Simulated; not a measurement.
Relaxing cobalt (fcc)

Method: DFT, PBE, plane waves (420 eV) with PAW, scalar-relativistic.

k-point mesh 15×15×15, Fermi-Dirac smearing 0.1 eV, no spin polarisation. Cell and atoms relax.

Starting structure:

```yaml
crystal:
  lattice:
    - [0.0, 1.7691019796, 1.7691019796]
    - [1.7691019796, 0.0, 1.7691019796]
    - [1.7691019796, 1.7691019796, 0.0]
  atoms:
    - { symbol: Co, position: [0.0, 0.0, 0.0] }
hamiltonian:
  xc: pbe
  pseudopotentials:
    kind: paw
    paw:
      Co: "pseudopotentials/Co.paw"
basis:
  ecutwfc: 420
  fft_grid_basis: typed
kpoints:
  mp_grid: { grid: [15, 15, 15], shift: [0, 0, 0] }
magnetization:
  spin_polarized: false
scf:
  occupations: { method: fermi_dirac, width: 0.1 }
relax:
  max_steps: 60
  f_tol: 0.01
  cell: {}
```

**Question.** What cell does the relaxation end in?

**Answer.** Fm-3m with a = 3.458 Å; 10.34 Å³ per atom against 11.07 at the start (-6.7 %).

**Question.** How much energy does the relaxation gain?

**Answer.** 36.4 meV per atom.

Spin polarisation is off here; a magnetic state may lie lower.

Run time: the PBE relaxation behind this took 10 s of wall time on one thread of Intel Xeon Platinum 8259CL (Skylake/Cascade Lake). Command: `dft run input.yaml --threads 1 --pin off --max-ram 3584MiB --backend cpu --events-out ev --progress --plain --runs-dir out`. The host was shared with other jobs. The program was a development build.
